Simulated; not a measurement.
**ZnO: a single-point run**

The task is a single-point run on ZnO. The structure is shown as the input types it. The cell is built on a prototype (CsCl type) and needn't be the phase found in nature.

Computed with an electronic-structure code (density functional or hybrid calculation with the settings of its input, plane waves (as first typed), unless a step's input says otherwise).

1 further run of the same task is left out (it didn't finish).

## Step 1: Starting point

The structure is cubic, space group Pm-3m (No. 221). The conventional cell has a = 2.646 Å, b = 2.646 Å, c = 2.646 Å, α = 90.00°, β = 90.00°, γ = 90.00°. Zn (site symmetry m-3m) has 8 O at 2.29 Å as nearest neighbours. Around O (site symmetry m-3m) lie 8 Zn at 2.29 Å.

Coordinates:

```
Zn O
1.0
     2.64617    0.00000    0.00000
     0.00000    2.64617    0.00000
     0.00000    0.00000    2.64617
Zn O
1 1
Direct
  0.00000 0.00000 0.00000
  0.50000 0.50000 0.50000
```

## Step 2: The calculation

Contents of input.yaml:

```yaml
crystal:
  lattice:
    - [2.646170959, 0.0, 0.0]
    - [0.0, 2.646170959, 0.0]
    - [0.0, 0.0, 2.646170959]
  atoms:
    - { symbol: Zn, position: [0.0, 0.0, 0.0] }
    - { symbol: O, position: [0.5, 0.5, 0.5] }
kpoints:
  mp_grid: { grid: [6, 6, 6] }
hamiltonian:
  xc: pbe
scf:
  occupations: { method: fermi_dirac, width: 0.02 }
  n_extra_bands: 4
  max_iter: 52
output:
  forces: true
  stress: true
  eigenvalues: true
basis:
  ecutrho_ratio: 2
```

The run is started by

```
$ dft run input.yaml --threads 4 --pin off --max-ram 3686MiB --backend cpu --events-out ev --progress --plain --runs-dir out
```

What happens when this is run?

The program finished normally, with warnings (cutoff below recommended). Its log warns: «basis.ecutrho_ratio = 2 (ecutrho = 840 eV) is below the records' recommended 1680 eV»

In the input, basis.ecutrho_ratio is 2. The grid or cutoff for the density and potential is too coarse for the wavefunction basis: a density holds Fourier components up to twice the waves' wavevector.

Run again and compare: delete basis.ecutrho_ratio (the default then holds).

Timing: of two timed runs behind this (inputs of 2 atoms), the shorter took 0.29 s of wall time and the longer 0.33 s, on 4 threads of Arm Neoverse V1. Of these: PBE single point, 0.33 s. The hosts were shared, so the times are rough. The program was a development build.
